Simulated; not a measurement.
# CuSe (WC type): one cell, many starting occupations (series 2), part 2 of 2

Aim: start the open shells of CuSe (WC type) from different occupation matrices at one fixed cell, and see in which states the SCF ends. Cell and atoms stay fixed. The cell was built by placing the elements on the sites of a structure type; the runs don't test whether it is the stable form.

DFT PBE+U (U = 5 eV, J = 0.9 eV on Cu d), plane waves, PAW.

### 5 Random orbitals: fully mixed, one electron fewer

input.yaml

```yaml
crystal:
  lattice:
    - [3.60865777, 0.0, 0.0]
    - [-1.80432888, 3.1251893, 0.0]
    - [0.0, 0.0, 3.52187119]
  atoms:
    - { symbol: Cu, position: [0.0, 0.0, 0.0], spin: 2.0 }
    - { symbol: Se, position: [0.6666666667, 0.3333333333, 0.5] }
basis:
  ecutwfc: 420
  ecutrho_ratio: 4
kpoints:
  mp_grid: { grid: [6, 6, 5] }
hamiltonian:
  xc: pbe
  hubbard:
    sites:
      - { site: 0, l: d, u: 5.0, j: 0.9, starting_ns: [{ spin: up, occupation_matrix: s0up }, { spin: down, occupation_matrix: s0down }] }
    occupation_matrices:
      s0up:
        matrix:
          - [0.97, 0.0, 0.0, 0.0, 0.0]
          - [0.0, 0.97, 0.0, 0.0, 0.0]
          - [0.0, 0.0, 0.97, 0.0, 0.0]
          - [0.0, 0.0, 0.0, 0.97, 0.0]
          - [0.0, 0.0, 0.0, 0.0, 0.97]
      s0down:
        matrix:
          - [0.46603, 0.36734, -0.20373, -0.21536, -0.0443]
          - [0.36734, 0.65173, 0.10293, 0.15673, -0.17596]
          - [-0.20373, 0.10293, 0.84656, -0.08727, -0.2057]
          - [-0.21536, 0.15673, -0.08727, 0.87797, -0.01992]
          - [-0.0443, -0.17596, -0.2057, -0.01992, 0.10772]
    ns_hold: { iters: 12 }
scf:
  occupations: { method: gaussian, width: 0.05 }
  lower_state_search: "off"
  max_iter: 150
output:
  forces: true
  stress: true
  eigenvalues: true
  populations: true
  hubbard: { sites: [{ site: 0, l: d }] }
magnetization:
  spin_polarized: true
```

The typed matrices put 0.97 on the chosen orbitals and 0.02 on the others, and are held for 12 cycles.

Run with:

```bash
$ dft run input.yaml --threads 2 --pin off --max-ram 3072MiB --backend cpu --events-out ev --progress --plain --runs-dir out
```

Output (excerpt; [...] marks lines left out):

```text
Warning: crystal.symmetry: narrowed to the stabiliser of the occupation matrices — unitary ops 12 → 1; lowered by the specified shell (site 0, l: d); largest admitted image defect 4.4e-16, smallest excluded 4.1e-1 — at a splitting's scale: the group the occupation matrices' own texture admits
Warning: RAYON_NUM_THREADS=2 ignored (pool sized by the plan → 2); use --threads N
Cu: projections on atomic orbitals take those of the free atom [Ne] 3s2 3p6 3d10 4s1, of charge +0.00 (hamiltonian.pseudopotentials.projection_atoms); the dataset's partial waves leave at most 2.0e-6 of an orbital's norm unspanned inside its sphere
Se: projections on atomic orbitals take those of the free atom [Ar] 3d10 4s2 4p4, of charge +0.00 (hamiltonian.pseudopotentials.projection_atoms); the dataset's partial waves leave at most 2.3e-6 of an orbital's norm unspanned inside its sphere
[...]
Pseudopotentials: kind: paw
Pseudopotential: Cu, paw, valence charge 19, recommended cutoff 420 eV (normal), Cu.paw
Pseudopotential: Se, paw, valence charge 16, recommended cutoff 420 eV (normal), Se.paw
Functional definition: PBE
[...]
Crystal: 2 atoms, lattice volume = 39.719 Å³
Basis set: ecut = 420 eV, 767 PW (Γ), exchange–correlation on 50×50×48 points (8 copies of the dense FFT grid, shifted against one another)
[...]
WARN: the starting moments were not kept: the SCF closed with an absolute magnetisation of 2.8e-6 μB, where they sum to 2 μB in size (1 site). That is at most 0.1 of that sum. Measured as dr2_m measures the in/out step, that magnetisation stands 1.6e-12 eV from none, at or under the [...]
WARN: hamiltonian.hubbard: on 1 of 2 specified blocks the occupation matrix of this SCF's result fails the test of the specified filling. At site 0 ↓ (sites count from 0 in the list of atoms of the cell that this SCF solves) the least filled combination of the orbitals specified full has [...]
--- Forces (eV/Å), atoms counted from 1 ---
  atom   1  Cu     0.00000013     0.00000035     0.00000020
  atom   2  Se     0.00000006    -0.00000013     0.00000089
[...]
--- Stress (GPa, compression-positive) ---
       -5.089624       0.000000      -0.000000
        0.000000      -5.089627       0.000000
       -0.000000       0.000000     -10.591177
  P = ⅓ Tr σ = -6.9235 GPa (-69.235 kbar)
--- Band table (eV; the first three rows and the last of 184) ---
[... band rows left out ...]
[...]
Occupation matrices written to <dir>
--- Löwdin populations: 2 sites ---
  site symbol       q [e]    m [muB]
     0     Cu     18.4294     0.0000
     1     Se     16.4506     0.0000
  spilling = 0.003430 (of n_electrons = 35.000000)
--- Occupation matrices: 1 shell (run DFT+U table (all-electron-ortho-atomic); ε = 4.28e-5) ---
  Cu0 d_3D: site group D3h (-6m2)
  Cu0 d_3D up     Tr n = 4.9158  λ = 0.968 0.968 0.992 0.992 0.997  [2× xz 0.50 E''(1.00) | 2× x2-y2 0.50 E'(1.00) | z2 1.00 A1'(1.00)]
  Cu0 d_3D dn     Tr n = 4.9158  λ = 0.968 0.968 0.992 0.992 0.997  [2× xz 0.50 E''(1.00) | 2× x2-y2 0.50 E'(1.00) | z2 1.00 A1'(1.00)]
  specified occupation → Cu0 d_3D up: matrix, ‖Δ‖_F = 0.0413, Tr Δ = -0.0658, displaced = 0.0379, d_λ = 0.0413; orbital distance = 0.0000
  specified occupation → Cu0 d_3D dn: matrix, ‖Δ‖_F = 1.3688, Tr Δ = -1.9658, displaced = 0.9834, d_λ = 1.3406; orbital distance = 1.7522
  Tr n, λ and their labels are of the run-group-symmetrised matrices; stabiliser: 24 of 24 elements of G0×{1,Θ} (closed), max defect 2.1e-7 at τ = 9.1e-6
```

It took 51 s on 2 threads of Arm Neoverse N1, shared host; peak memory 0.47 GiB.

Result: no gap, pressure -6.9 GPa, no moment over 0.05 μB in any sphere, largest force component 0.00 eV/Å, 1 symmetry operation imposed. The program reports that the typed filling wasn't kept.

How the shells are filled (orbitals counted by the eigenvalues of the occupation matrices):

```tsv
shell	channel	electrons	over 0.8	0.2 to 0.8	under 0.2
Cu 3d (atom 1)	up	4.92	5	0	0
Cu 3d (atom 1)	down	4.92	5	0	0
```

### 6 Random orbitals: drawn by pairs, first filling

Changes to input.yaml since step 5:

```diff
@@ -6,3 +6,3 @@
   atoms:
-    - { symbol: Cu, position: [0.0, 0.0, 0.0], spin: 2.0 }
+    - { symbol: Cu, position: [0.0, 0.0, 0.0], spin: 1.0 }
     - { symbol: Se, position: [0.6666666667, 0.3333333333, 0.5] }
@@ -28,7 +28,7 @@
         matrix:
-          - [0.46603, 0.36734, -0.20373, -0.21536, -0.0443]
-          - [0.36734, 0.65173, 0.10293, 0.15673, -0.17596]
-          - [-0.20373, 0.10293, 0.84656, -0.08727, -0.2057]
-          - [-0.21536, 0.15673, -0.08727, 0.87797, -0.01992]
-          - [-0.0443, -0.17596, -0.2057, -0.01992, 0.10772]
+          - [0.97, 0.0, 0.0, 0.0, 0.0]
+          - [0.0, 0.97, 0.0, 0.0, 0.0]
+          - [0.0, 0.0, 0.73413, 0.0, 0.41042]
+          - [0.0, 0.0, 0.0, 0.97, 0.0]
+          - [0.0, 0.0, 0.41042, 0.0, 0.25587]
     ns_hold: { iters: 12 }
```

The typed matrices put 0.97 on the chosen orbitals and 0.02 on the others, and are held for 12 cycles.

Run with:

```bash
$ dft run input.yaml --threads 2 --pin off --max-ram 3072MiB --backend cpu --events-out ev --progress --plain --runs-dir out
```

Output (excerpt; [...] marks lines left out):

```text
Warning: crystal.symmetry: narrowed to the stabiliser of the occupation matrices — unitary ops 12 → 2; lowered by the specified shell (site 0, l: d); largest admitted image defect 2.3e-9, smallest excluded 5.4e-1 — at a splitting's scale: the group the occupation matrices' own texture admits
Warning: RAYON_NUM_THREADS=2 ignored (pool sized by the plan → 2); use --threads N
Cu: projections on atomic orbitals take those of the free atom [Ne] 3s2 3p6 3d10 4s1, of charge +0.00 (hamiltonian.pseudopotentials.projection_atoms); the dataset's partial waves leave at most 2.0e-6 of an orbital's norm unspanned inside its sphere
Se: projections on atomic orbitals take those of the free atom [Ar] 3d10 4s2 4p4, of charge +0.00 (hamiltonian.pseudopotentials.projection_atoms); the dataset's partial waves leave at most 2.3e-6 of an orbital's norm unspanned inside its sphere
[...]
Pseudopotentials: kind: paw
Pseudopotential: Cu, paw, valence charge 19, recommended cutoff 420 eV (normal), Cu.paw
Pseudopotential: Se, paw, valence charge 16, recommended cutoff 420 eV (normal), Se.paw
Functional definition: PBE
[...]
Crystal: 2 atoms, lattice volume = 39.719 Å³
Basis set: ecut = 420 eV, 767 PW (Γ), exchange–correlation on 50×50×48 points (8 copies of the dense FFT grid, shifted against one another)
[...]
WARN: the starting moments were not kept: the SCF closed with an absolute magnetisation of 1.3e-5 μB, where they sum to 1 μB in size (1 site). That is at most 0.1 of that sum. Measured as dr2_m measures the in/out step, that magnetisation stands 5.0e-11 eV from none, at or under the [...]
WARN: hamiltonian.hubbard: on 1 of 2 specified blocks the occupation matrix of this SCF's result fails the test of the specified filling. At site 0 ↓ (sites count from 0 in the list of atoms of the cell that this SCF solves) the least filled combination of the orbitals specified full has [...]
--- Forces (eV/Å), atoms counted from 1 ---
  atom   1  Cu     0.00000000     0.00000152    -0.00000000
  atom   2  Se     0.00000000     0.00000053    -0.00000000
[...]
--- Stress (GPa, compression-positive) ---
       -5.089630      -0.000000      -0.000001
       -0.000000      -5.089633       0.000000
       -0.000001       0.000000     -10.591192
  P = ⅓ Tr σ = -6.9235 GPa (-69.235 kbar)
--- Band table (eV; the first three rows and the last of 110) ---
[... band rows left out ...]
[...]
Occupation matrices written to <dir>
--- Löwdin populations: 2 sites ---
  site symbol       q [e]    m [muB]
     0     Cu     18.4294     0.0000
     1     Se     16.4506     0.0000
  spilling = 0.003430 (of n_electrons = 35.000000)
--- Occupation matrices: 1 shell (run DFT+U table (all-electron-ortho-atomic); ε = 1.39e-4) ---
  Cu0 d_3D: site group D3h (-6m2)
  Cu0 d_3D up     Tr n = 4.9158  λ = 0.968 0.968 0.992 0.992 0.997  [2× xz 0.50 E''(1.00) | 2× x2-y2 0.50 E'(1.00) | z2 1.00 A1'(1.00)]
  Cu0 d_3D dn     Tr n = 4.9158  λ = 0.968 0.968 0.992 0.992 0.997  [2× xz 0.50 E''(1.00) | 2× x2-y2 0.50 E'(1.00) | z2 1.00 A1'(1.00)]
  specified occupation → Cu0 d_3D up: matrix, ‖Δ‖_F = 0.0413, Tr Δ = -0.0658, displaced = 0.0379, d_λ = 0.0413; orbital distance = 0.0000
  specified occupation → Cu0 d_3D dn: matrix, ‖Δ‖_F = 0.9664, Tr Δ = -1.0158, displaced = 0.5104, d_λ = 0.9484; orbital distance = 1.1188
  Tr n, λ and their labels are of the run-group-symmetrised matrices; stabiliser: 24 of 24 elements of G0×{1,Θ} (closed), max defect 1.0e-6 at τ = 2.9e-5
```

It took 32 s on 2 threads of Arm Neoverse N1, shared host; peak memory 0.42 GiB.

It ends with no gap, pressure -6.9 GPa, no moment over 0.05 μB in any sphere, largest force component 0.00 eV/Å, 2 symmetry operations imposed. The program reports that the typed filling wasn't kept.

The shells' filling, with natural orbitals sorted by occupation:

```tsv
shell	channel	electrons	over 0.8	0.2 to 0.8	under 0.2
Cu 3d (atom 1)	up	4.92	5	0	0
Cu 3d (atom 1)	down	4.92	5	0	0
```

### 7 The states in order of energy

What follows sums up all 2 parts.

Energies count from the lowest free state and have the smearing extrapolated to zero.

| start | energy (meV/atom) | gap (eV) | pressure (GPa) | largest moment (μB) | SCF cycles | time |
| --- | --- | --- | --- | --- | --- | --- |
| random orbitals: drawn by pairs, first filling | 0.0 | metal | -6.9 | 0.00 | 25 | 32 s |
| random orbitals: single harmonics, second filling | 0.0 | metal | -6.9 | 0.00 | 42 | 35 s |
| random orbitals: single harmonics, first filling (earlier series) | 0.0 | metal | -6.9 | 0.00 | 26 | 25 s |
| random orbitals: single harmonics, first filling | 0.0 | metal | -6.9 | 0.00 | 30 | 26 s |
| random orbitals: fully mixed, one electron fewer | 0.0 | metal | -6.9 | 0.00 | 28 | 51 s |
| random orbitals: fully mixed, first filling | 0.0 | metal | -6.9 | 0.00 | 27 | 54 s |

The 6 free runs end within about 1 meV/atom of each other. The lowest state found need not be the ground state, and the geometry wasn't relaxed for any of them.
